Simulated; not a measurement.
## How far is this LiSm from the hull?

Level of theory: DFT PBE, scalar-relativistic, plane waves, PAW, and for the lanthanide a 4f-in-core norm-conserving potential. Settings: cutoff 690 eV, Γ-centred meshes spaced at most about 0.3 Å⁻¹, and about 0.25 Å⁻¹ or finer for metals (2π included), Gaussian smearing. No spin polarisation.

Energies over the elements count from the elements' standard structures at the same level, with no fitted energy shifts.

These are static total energies at zero pressure.

The only competitors are the elements: no database compound of this system was among the rivals.

The candidate was reached from: random cell.

```xyz
2
Lattice="3.4194 0.0000 0.0000 -1.7097 2.9613 0.0000 0.0000 0.0000 5.5505" Properties=species:S:1:pos:R:3 pbc="T T T"
Li    0.0000    0.0000    2.7753
Sm    1.7097    0.9871    0.0000
```

**Question.** Where does it stand against these competitors?

**Answer.** Not stable. Its formation energy is 0.166 eV/atom. The lowest competing mixture at this composition is this:

```json
{"phase": "Li", "space group": "-", "source": "element", "share of atoms": "0.5000", "ΔE_f (eV/atom)": "-0.0036"}
{"phase": "Sm", "space group": "-", "source": "element", "share of atoms": "0.5000", "ΔE_f (eV/atom)": "0.000"}
```

The lowest database cell of Li (-0.0036) lies slightly below the reference, hence the non-zero entry.

The mixture lies at -0.002 eV/atom, and the candidate lies 168 meV/atom above it. The candidate matches no cell in the subsets of the Crystallography Open Database and the Materials Project at hand. It is metastable at best. Whether it is a true minimum wasn't tested by phonons.

The lanthanide is trivalent by construction, without f bands, f moments or other valences. The reference runs of the other elements, and any phases without the lanthanide, used 420 eV, which shifts energies against them by under 10 meV/atom. The lanthanide's reference is the lowest of its hcp, dhcp and fcc cells.
